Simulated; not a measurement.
Bi started on a N site in zincblende AlN, 64 atoms, charge +1

All numbers come from an electronic-structure code (PAW, plane waves, no spin–orbit coupling) at the single k point (¼, ¼, ¼) without its symmetry partners. The atoms were relaxed with PBEsol in a fixed cell; other functionals are single points on those atoms unless said otherwise. The valence top and gap of the host come from its small cell on a dense mesh, with the band extrema sought between the mesh points, lined up by the mean potential, PBEsol gap 3.19 eV, HSE06 gap 4.55 eV, r²SCAN gap 3.94 eV. The charge correction uses an assumed dielectric constant of 8.5.

Cell: a = 8.755 Å, b = 8.755 Å, c = 8.755 Å, α = 90.00°, β = 90.00°, γ = 90.00°.

Nearest atoms after relaxation, from the placed atom (for vacancies from the middle of the vacant sites): Al at 2.39 Å, Al at 2.39 Å, Al at 2.44 Å, Al at 2.45 Å, N at 3.14 Å, N at 3.16 Å, N at 3.18 Å, N at 3.18 Å.

Chemical potentials μ are those of reference phases of the elements at zero temperature by the same functional (the usual solids, diamond for C, grey Sn, and the molecules H2, N2, O2, F2, Cl2, Br2 and S8).

| functional | E(defect) − E(host) − Σ nμ + q·E_VBM (eV) | monopole (eV) | alignment (eV) | formation energy at E_F = VBM (eV) | moment (μB) | wall time, shared host |
| --- | --- | --- | --- | --- | --- | --- |
| PBEsol | 8.15 | 0.27 | 0.20 | 8.62 | 1.0 | 46 s (relaxation) |
| HSE06 | 7.72 | 0.27 | 0.21 | 8.20 | 1.0 | 2 min |
| r²SCAN | 8.74 | 0.27 | 0.21 | 9.22 | 1.0 | 26 s |

Problem. How does the monopole term follow by hand for this cubic cell?

Solution. q²·α·e²/(4πε₀)/(2εL) with the Madelung constant α = 2.837 and e²/4πε₀ = 14.40 eV·Å: 1 × 2.837 × 14.40 / (2 × 8.5 × 8.755) = 0.27 eV.

HSE06 one-electron levels near the gap (the ten most localised at most), from the host's valence top, not corrected for the charge's images:

```tsv
level (eV)	spin	filling	atoms sharing it	element of the atom with most weight
-0.06	up	1.00	26.5	spread
-0.05	up	1.00	24.4	spread
-0.04	down	1.00	25.6	spread
-0.02	down	1.00	25.0	spread
1.84	up	1.00	6.4	Bi
1.88	up	1.00	6.9	Bi
2.01	down	1.00	6.2	Bi
2.05	up	1.00	6.8	Bi
2.23	down	1.00	6.8	Bi
3.30	down	0.00	6.1	Bi
```

r²SCAN one-electron levels near the gap (the ten most localised at most), from the host's valence top, not corrected for the charge's images:

```csv
level (eV),spin,filling,atoms sharing it,element of the atom with most weight
-0.03,up,1.00,26.2,spread
-0.02,up,1.00,24.3,spread
-0.01,down,1.00,25.8,spread
0.00,down,1.00,24.6,spread
1.69,up,1.00,7.2,Bi
1.71,up,1.00,6.6,Bi
1.86,down,1.00,6.4,Bi
1.92,up,1.00,7.1,Bi
2.08,down,1.00,7.0,Bi
2.62,down,0.00,6.3,Bi
```

PBEsol tends to spread a hole over several anions where a hybrid would trap it on one, and single points on PBEsol atoms lack that distortion.

All elements are taken at their own reference at once; growth conditions shift these energies, within the limits that competing phases set.

One k point and a cell of this size can leave errors of several tenths of an eV in such numbers.

Hardware for the timed runs behind this: 7 to 8 threads of Arm Neoverse V2 (where recorded), plus one NVIDIA GB200 GPU for one of the runs. Some machines were shared, and the program was a development build.
